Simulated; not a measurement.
**LaInRh: settings compared**

Input:

```yaml
crystal:
  lattice:
    - [3.780939, 6.548779, 0.0]
    - [-3.780939, 6.548779, 0.0]
    - [0.0, 0.0, 3.911248]
  atoms:
    - { symbol: Rh, position: [0.0, 0.0, 0.5] }
    - { symbol: In, position: [0.245, 0.755, 0.0] }
    - { symbol: In, position: [0.755, 0.0, 0.0] }
    - { symbol: In, position: [0.0, 0.245, 0.0] }
    - { symbol: La, position: [0.585, 0.415, 0.5] }
    - { symbol: La, position: [0.415, 0.0, 0.5] }
    - { symbol: La, position: [0.0, 0.585, 0.5] }
    - { symbol: Rh, position: [0.3333, 0.3334, 0.0] }
    - { symbol: Rh, position: [0.6667, 0.6666, 0.0] }
  symmetry: { tolerance: 0.0003 }
kpoints:
  mp_grid: { grid: [3, 3, 5], shift: [0, 0, 0] }
magnetization:
  spin_polarized: false
scf:
  occupations: { method: fermi_dirac }
hamiltonian:
  pseudopotentials: { kind: paw }
  xc: pbe
basis:
  ecutwfc: 420
output:
  forces: true
  stress: true
  eigenvalues: true
  write_density: true
  write_potential: true
  elf: true
  volumetric_format: npy
```

Launch command:

```bash
dft run input.yaml --threads 1 --pin off --max-ram 2560MiB --backend cpu --events-out ev --progress --plain --runs-dir out
```

Origin of the cell: a known structure type with other elements, at an estimated volume, so it need not be a known compound.

The smearing width isn't typed, so it takes its default of 0.1 eV.

Output of this run (shortened):

```
SCF iter   1: F=—  HF=-54758.428618 eV  Δρ=3.12e-3  dr2=3.68e-2
SCF iter   2: F=—  HF=-54758.427325 eV  Δρ=1.57e-3  dr2=1.11e-2
SCF iter   3: F=—  HF=-54758.426398 eV  Δρ=4.21e-4  dr2=9.46e-4
SCF iter   4: F=—  HF=-54758.426261 eV  Δρ=1.22e-4  dr2=6.20e-5
SCF iter   5: F=—  HF=-54758.426215 eV  Δρ=4.07e-5  dr2=4.85e-6
SCF iter   6: F=—  HF=-54758.426215 eV  Δρ=9.58e-6  dr2=2.24e-7
SCF iter   7: F=-54758.426215 eV  HF=-54758.426215 eV  Δρ=2.95e-6  dr2=2.46e-8
SCF 1 converged in 7 iterations: F = -54758.426215 eV  dr2 = 2.46e-8
SCF converged after 7 iterations
Free energy (F): -54758.426215 eV
Harris-Foulkes:  -54758.426215 eV  (|F-HF|=1.54e-8)
Internal energy: -54758.165616 eV  (E = F + TS)
E sigma→0 (E₀):  -54758.295915 eV
Entropy (-TS):   -0.260599 eV (-28.955 meV/atom)
Fermi energy:    15.412982 eV
--- Per-component energies (eV) ---
  E_band       = -421.258854
  E_kinetic    = 3053.398170
  E_local      = -10580.268697  (includes V_loc(G=0)·N_el)
  E_nonlocal   = 2460.235286
  E_hartree    = 4077.767232
  E_xc         = -1741.214163
  E_vxc        = -1591.749189  (∫ρ·V_xc dr)
  E_paw        = -39477.654677  (= ΣΔE_a)
  E_vpaw       = -1918.405493  (= ΣTr[D̂ρ^β])
  E_aug_tail   = 0.002725  (compensation charges beyond the density's cutoff)
  E_ewald      = -12550.431490
  E_smearing   = -0.260599  (= −TS)
  Σ components = -54758.426215   (vs F -54758.426215, Δ=0.00e0)
--- Forces (eV/Å), atoms counted from 1 ---
  atom   1  Rh     0.000000     0.000000     0.000000
  atom   2  In     0.313564     0.000000     0.000000
  atom   3  In    -0.156782    -0.271554     0.000000
  atom   4  In    -0.156782     0.271554     0.000000
  atom   5  La    -0.022578    -0.000000     0.000000
  atom   6  La     0.011289     0.019553     0.000000
  atom   7  La     0.011289    -0.019553     0.000000
  atom   8  Rh    -0.000000     0.000000     0.000000
  atom   9  Rh    -0.000000    -0.000000     0.000000
  max |Σ_I F_I| component: 5.72e-17 eV/Å
--- Stress (GPa, compression-positive) ---
        9.001504       0.000000       0.000000
        0.000000       9.001504       0.000000
        0.000000       0.000000      11.115649
  P = ⅓ Tr σ = 9.7062 GPa (97.062 kbar)
```

The same input was run again with these changes:

1. `hamiltonian.dispersion` default → d3bjatm; `hamiltonian.pseudopotentials` { kind: paw } → { kind: nc }; `scf.eigensolver.kind` default → davidson
2. `basis.ecutrho_ratio` default → 9; `hamiltonian.hubbard` default → { sites: [{ species: La, l: f, u_eff: 4.0 }], double_counting: fll }
3. `hamiltonian.xc` pbe → lda; `basis.ecutwfc` 420 → "800 eV"; `hamiltonian.hubbard` default → { sites: [{ species: La, l: f, u_eff: 4.0 }], double_counting: amf }
4. `kpoints.mp_grid.shift` [0, 0, 0] → [0.5, 0.5, 0.5]; `hamiltonian.xc` pbe → pbesol

```tsv
run	end	SCF iterations	P (GPa)	max force component (eV/Å)	moment (μB)	ΔE(σ→0) (meV/atom)
base	converged	7	9.71	0.314	–	0
1	converged	12	7.04	0.423	–	–
2	converged	12	10.79	0.298	–	–
3	converged	12	1.62	0.188	–	–
4	converged	7	4.72	0.234	–	–
```

Energies are compared only where functional, datasets, charge and starting cell are the same.

Caveats of the base run: no moments, though an odd count or open d shells may carry them; no spin-orbit coupling, though heavy elements are present; the k mesh is coarse if the cell is a metal.

Run 1: the cutoff lies below the datasets' advice.
Run 4: the k mesh keeps only part of the crystal's symmetry.

The base run ran for 7.2 s on 1 thread of AMD EPYC 9R45 96-Core Processor (Zen 5), on a shared host, peak memory 0.51 GiB, from the program's own first density.
